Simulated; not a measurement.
Level of theory: DFT, PBE, scalar-relativistic, no spin polarisation; plane waves to 420 eV with PAW datasets, 10×10×10 k-mesh, Gaussian smearing of 0.05 eV; PAW files: the program's generated set soft_2.

The calculation on LuX, where X is one element, gave:

```yaml
Space_group: Pm-3m (No. 221)
Conventional_cell: a = 3.655 Å, b = 3.655 Å, c = 3.655 Å, α = 90.00°, β = 90.00°, γ = 90.00°
Volume: 24.41 Å³/atom
Band_gap: zero (metallic)
Density_of_states_at_the_Fermi_level: 0.61 states/(eV·atom)
Bader_charges: Lu 1.48; X -1.48 e
f_electrons_orthogonalised_atomic_orbitals: Lu 14.00
Formation_energy_from_the_elements_0_K_uncorrected: -0.45 eV/atom
Bulk_modulus_Birch–Murnaghan: 72 GPa
Pressure_derivative_B0′: 4.8
```

Sites: Lu on 1a, X on 1b.

Q: Which element is X?
A. Pt
B. Pb
C. Au
D. Hg

A: D. X is Hg, so the compound is LuHg.

The start was a prototype's sites filled with these elements; the Crystallography Open Database holds the compound in this structure.

For elements this heavy, spin–orbit coupling would shift levels and gaps; it isn't included here. The relaxed cell is 4 % larger in volume than the cell of this structure in the Crystallography Open Database (23.46 Å³/atom, 1984).

Timing: 8 of the runs behind this (PBE single point; inputs of 2 atoms) needed 2.3 to 15 s of wall time each (median 2.8 s), on 2 threads of Arm Neoverse V1. Launch command: `dft run input.yaml --threads 2 --pin off --max-ram 2662MiB --backend cpu --events-out ev --progress --plain --runs-dir out`. The hosts were shared with other jobs. The program was a development build.
